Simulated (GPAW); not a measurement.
## ZnP in GPAW: the effect of functional

Crystal: ZnP.

```xyz
2
Lattice="3.4194 0.0000 0.0000 0.0000 3.4194 0.0000 0.0000 0.0000 3.4194" Properties=species:S:1:pos:R:3 pbc="T T T"
Zn    0.0000    0.0000    0.0000
P     1.7097    1.7097    1.7097
```

The cell was built by a generator and needn't be a form met in nature.

Alike in all runs:

```yaml
Program: GPAW 26.7.0
Task: band structure
Cutoff: 600 eV
Basis: pw
k_mesh: 8 × 8 × 8
Occupations: fermi-dirac, width 0.05 eV
Spin: no spin polarisation
```

```csv
functional,potentials or basis,pressure (GPa)
LDA,the program's PAW data sets (release 1.2.1) made for this functional,-16.3
PBEsol,PAW data sets generated in the run's folder for this functional,-15.0
RPBE,the program's PAW data sets (release 1.2.1) made for this functional,-10.3
revPBE,the program's PAW data sets (release 1.2.1) made for this functional,-10.7
BLYP,PAW data sets generated in the run's folder for this functional,-6.7
r2SCAN,GPAW PAW data sets (gpaw-data 1.2.1),?
```

Q: What does the run with functional r2SCAN give?

A: Pressure -13.4 GPa.

Caveats: the PAW data sets were made with another functional, which shifts forces and pressure a little (some runs).

Runs at the PBE level aren't shown here.

Wall-clock times with 2 atoms in the input: revPBE band structure, 26 s; LDA band structure, 26 s; RPBE band structure, 26 s; PBEsol band structure, 29 s; BLYP band structure, 36 s; r2SCAN band structure, 79 s. They ran on one thread of Intel Xeon Platinum 8259CL (Skylake/Cascade Lake). This isn't a like-for-like benchmark. The hosts were shared with other jobs.
